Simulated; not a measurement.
All numbers below come from DFT PBE, scalar-relativistic, plane waves, PAW. Settings: cutoff 420 eV, Γ-centred meshes spaced at most about 0.3 Å⁻¹, and about 0.25 Å⁻¹ or finer for metals (2π included), Gaussian smearing. Collinear spin in cells that started with moments and kept them past the coarse steps, no spin elsewhere.

These are static total energies at zero pressure. All come from trial cells, and lower structures may exist.

Task: Which of these relaxed structures of GeWCl₃ is the lowest in energy?
A.

```xyz
5
Lattice="4.8494 0.0000 0.0000 0.0000 4.8494 0.0000 0.0000 0.0000 4.8494" Properties=species:S:1:pos:R:3 pbc="T T T"
Ge    0.0000    0.0000    0.0000
W     2.4247    2.4247    2.4247
Cl    0.0000    2.4247    2.4247
Cl    2.4247    0.0000    2.4247
Cl    2.4247    2.4247    0.0000
```

B.

```xyz
5
Lattice="3.2186 1.8583 4.0279 -3.2186 1.8583 4.0279 0.0000 -3.7166 4.0279" Properties=species:S:1:pos:R:3 pbc="T T T"
Ge    0.0000    0.0000    6.0418
W     0.0000    0.0000    0.0000
Cl   -2.0540   -0.1590    4.0279
Cl    1.1647   -1.6993    4.0279
Cl    0.8893    1.8583    4.0279
```

C.

```xyz
5
Lattice="3.1708 -4.0321 0.0000 3.1708 4.0321 0.0000 0.0000 0.0000 5.3047" Properties=species:S:1:pos:R:3 pbc="T T T"
Ge    3.1708    0.0000    0.0000
W     0.0000    0.0000    2.6524
Cl    3.1708    0.0000    2.6524
Cl    1.5854   -2.0160    0.0000
Cl    1.5854    2.0160    0.0000
```

D.

```xyz
5
Lattice="5.4086 0.0000 0.0000 0.0000 5.4086 0.0000 0.0000 0.0000 5.7461" Properties=species:S:1:pos:R:3 pbc="T T T"
Ge    0.0000    0.0000    2.5581
W     2.7043    2.7043    2.1971
Cl    2.7043    0.0000    2.2218
Cl    0.0000    0.0000    4.8100
Cl    0.0000    2.7043    2.2218
```

Result: A. It has the cubic perovskite type, space group Pm-3m (No. 221); the next, B, with space group R32 (No. 155), lies 31 meV/atom higher. Largest moments: A 1.0 μB, B 1.7 μB, D 3.0 μB, C 3.8 μB. Counting Cl atoms around Ge and W (those within 1.25 times the shortest such distance or 1.15 times the sum of covalent radii, 1.27 where that leaves under three; the shortest distance is added where it exceeds 1.18 times the sum of covalent radii), the lowest has Ge 12 from 3.4 Å, W 6 and the next has Ge 6 from 2.9 Å, W 3. Even the lowest lies +0.37 eV/atom against the elements.

Weakly bound directions are ill-defined at this level, which has no dispersion term (P4mm), and this can change margins and order among such cells. These runs have no spin–orbit coupling, which can matter for W. The magnetic state reached may not be the lowest. Cells relaxed within their symmetry can be saddle points. Some structure types and database cells were kept out of the candidates from the start, so a known form may be missing.

Timing: 4 of the runs behind this (PBE cell relaxation; inputs of 5 atoms) took 37 s to 10 min of wall time each, on one thread of Intel Xeon Platinum 8259CL (Skylake/Cascade Lake). Launch command: `dft run input.yaml --threads 1 --pin off --max-ram 2560MiB --backend cpu --events-out ev --progress --plain --runs-dir out`. The hosts were shared with other jobs. The program was a development build.
